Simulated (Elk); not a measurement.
**Eigenvalues along a path: a virtual crystal with nuclear charges 45.46**

```
cell (Å)
  0.0000 1.8615 1.8615
  1.8615 0.0000 1.8615
  1.8615 1.8615 0.0000
atom  nuclear charge  fractional position
  1  45.46  0.0000 0.0000 0.0000
```

This is a prototype cell at a chosen volume, and whether it is the ground state is a separate question.

Level of theory: DFT with PBE, scalar-relativistic, in Elk 11.2.3 (with local patches); a Γ-centred 18×18×18 k mesh, Fermi–Dirac smearing of 0.082 eV, R·Kmax = 7.5, lmax = 8, sphere radii Z=45.46 2.30 bohr, no spin polarisation. all-electron APW+lo with Dirac cores.

This run: fcc structure.

Fractional nuclear charges stand for the mean of neighbouring elements (virtual-crystal approximation).

Elk's basis wasn't converged run by run.

Path points, in fractions of the reciprocal vectors: Γ (0.000, 0.000, 0.000), X (0.500, 0.000, 0.500), U (0.625, 0.250, 0.625), K (0.375, 0.375, 0.750), L (0.500, 0.500, 0.500), W (0.500, 0.250, 0.750). The distance column jumps between branches of the path. Levels in eV from the Fermi level; bands 5 to 10, counted from the lowest band of the run. The gap is zero.

```
# k(1/Å) point b5 b6 b7 b8 b9 b10
0.000 Γ -8.43 -3.54 -3.54 -3.54 -1.35 -1.35
0.241 - -8.14 -3.72 -3.39 -3.39 -1.55 -1.28
0.482 - -7.36 -4.22 -2.96 -2.96 -2.04 -1.08
0.723 - -6.38 -4.86 -2.40 -2.25 -2.25 -0.78
0.964 - -5.99 -5.51 -1.74 -1.37 -1.37 -0.43
1.206 - -6.32 -6.04 -0.42 -0.42 -0.09 0.10
1.447 - -6.72 -6.38 0.17 0.40 0.40 2.21
1.688 X -6.89 -6.50 0.25 0.72 0.72 3.29
1.887 - -6.75 -6.36 -0.05 0.07 0.66 4.25
2.086 - -6.44 -5.93 -1.30 -0.43 0.44 6.03
2.284 U -6.04 -5.26 -2.43 -1.03 0.07 8.04
3.318 K -6.04 -5.26 -2.43 -1.03 0.07 8.04
3.542 - -5.50 -4.50 -3.42 -1.67 -0.44 6.54
3.765 - -4.98 -4.08 -4.05 -2.11 -1.04 4.32
3.989 - -4.90 -4.43 -3.78 -2.33 -1.68 2.31
4.213 - -5.56 -4.46 -3.36 -2.30 -2.28 0.60
4.437 - -6.54 -4.26 -3.07 -2.79 -2.05 -0.62
4.660 - -7.50 -3.94 -3.20 -3.15 -1.75 -1.22
4.884 - -8.18 -3.66 -3.45 -3.42 -1.47 -1.35
5.108 Γ -8.43 -3.54 -3.54 -3.54 -1.35 -1.35
5.352 - -8.14 -3.66 -3.42 -3.42 -1.41 -1.41
5.595 - -7.38 -3.86 -3.20 -3.20 -1.46 -1.46
5.839 - -6.61 -3.60 -3.15 -3.15 -1.17 -1.17
6.082 - -6.44 -3.32 -3.32 -2.26 -0.54 -0.54
6.326 - -6.57 -3.52 -3.52 -0.41 0.04 0.04
6.570 L -6.65 -3.60 -3.60 0.28 0.28 0.61
6.768 - -6.49 -3.74 -3.46 -0.95 0.25 2.01
6.967 - -6.06 -4.12 -3.04 -2.11 0.17 3.69
7.166 - -5.48 -4.63 -3.05 -2.40 0.08 5.45
7.365 - -5.09 -4.90 -3.71 -1.79 0.15 7.25
7.564 - -5.41 -4.44 -4.12 -1.55 0.50 8.96
7.763 W -5.53 -4.25 -4.25 -1.57 0.70 9.93
7.974 - -5.80 -5.22 -3.05 -1.22 0.72 8.06
8.185 - -6.31 -5.93 -1.67 -0.54 0.72 6.13
8.396 - -6.73 -6.36 -0.21 0.03 0.72 4.33
8.607 X -6.89 -6.50 0.25 0.72 0.72 3.29
```

The Elk run behind this took 13 s (wall time) on one thread of Intel Xeon 6975P-C (Granite Rapids). Launch command: `OMP_NUM_THREADS=1 elk`. The host was shared, so the time is rough.
